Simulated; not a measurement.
**How far is this K2Te from the hull?**

These are results of DFT PBE, scalar-relativistic, plane waves, PAW, not measurements. All cells share a 420 eV cutoff and Γ-centred k meshes spaced at most about 0.3 Å⁻¹ (2π included). No spin polarisation.

Formation energies are uncorrected and refer to the elements' standard structures at the same level.

Temperature and zero-point effects are left out. Spin–orbit coupling, which can matter for Te, is left out. The reference form of Te is held partly by dispersion forces, which this level lacks.

The competitors are the elements and 4 reference phases of this chemical system (from databases or known types: K2Te, K2Te3, K5Te3, KTe), relaxed at the same level; other known phases may be missing.

The candidate was reached from: Tb2Tl type (P6_3/mmc).

```yaml
crystal:
  lattice:
    - [5.87158, 0.00000, 0.00000]
    - [-2.93579, 5.08494, 0.00000]
    - [0.00000, 0.00000, 7.83010]
  atoms:
    - { symbol: K, position: [0.00000, 0.00000, 0.00000] }
    - { symbol: K, position: [0.00000, 0.00000, 0.50000] }
    - { symbol: K, position: [0.33333, 0.66667, 0.75000] }
    - { symbol: K, position: [0.66667, 0.33333, 0.25000] }
    - { symbol: Te, position: [0.33333, 0.66667, 0.25000] }
    - { symbol: Te, position: [0.66667, 0.33333, 0.75000] }
```

Task: Where does it stand against these competitors?

Result: Not the lowest form: another structure of the same formula lies lower. Its formation energy is -0.980 eV/atom. The lowest competing phase at this composition is this:

| phase | space group | source | share of atoms | ΔE_f (eV/atom) |
| --- | --- | --- | --- | --- |
| K2Te | Fm-3m (No. 225) | Materials Project | 1.0000 | -1.036 |

The candidate lies 56 meV/atom above this phase. The candidate matches no cell in the subsets of the Crystallography Open Database and the Materials Project at hand. It is metastable at best. Whether it is a true minimum wasn't tested by phonons. It has the Ni2In type.
